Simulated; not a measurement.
Level of theory: DFT, PBEsol, scalar-relativistic, no spin polarisation; plane waves to 420 eV with PAW datasets, Γ-centred 12×12×12 mesh, 0.05 eV Gaussian smearing; PAW files: the program's generated set soft_2.

A crystal of composition XF2, relaxed at this level of theory, gives this pattern between 10° and 80°.

Cu Kα1 powder pattern (kinematic, no thermal factors).
2θ (°) (relative intensity): 23.20 (42), 27.55 (100), 35.54 (63), 42.88 (34), 43.54 (69), 47.42 (5), 51.14 (21), 56.87 (15), 59.07 (25), 60.64 (11), 66.33 (10), 69.37 (31), 72.31 (7), 74.20 (3), 75.24 (6), 79.99 (6)

Q: Which lattice and cell does the pattern come from?

A: Tetragonal, space group I4/mmm (No. 139), a = 3.569 Å, b = 3.569 Å, c = 7.662 Å, α = 90.00°, β = 90.00°, γ = 90.00°. The line positions fix the lattice at most, not the space group, and lines under 1 % of the strongest aren't listed; this is the group of the computed cell.

A compound XF2 has these computed properties.

```yaml
Band_gap: 4.14 eV
Smallest_direct_gap: 4.67 eV
Formation_energy_from_the_elements_0_K_uncorrected: -3.68 eV/atom
Bulk_modulus_Birch–Murnaghan: 68 GPa
Pressure_derivative_B0′: 5.3
```

Sites: X on 2a, F on 4e.

Q: Which element is X?
A. La
B. Cs
C. Ba
D. Ce

A: C. X is Ba, so the compound is BaF2.

The start was a prototype's sites filled with these elements. The Crystallography Open Database lists the compound in space group Fm-3m, so this is a trial structure.

Semilocal functionals underestimate band gaps, commonly by a third or more. Scalar-relativistic only: spin–orbit splittings of the heavy atoms' levels are missing.

Wall-clock times with 3 atoms in the input, where recorded: PBEsol single point, 18 s; PBEsol fixed-volume relaxation (4 runs), 29 to 35 s each. They ran on 4 threads (processor not recorded). The times give a sense of scale, and aren't a controlled comparison. The program was a development build.
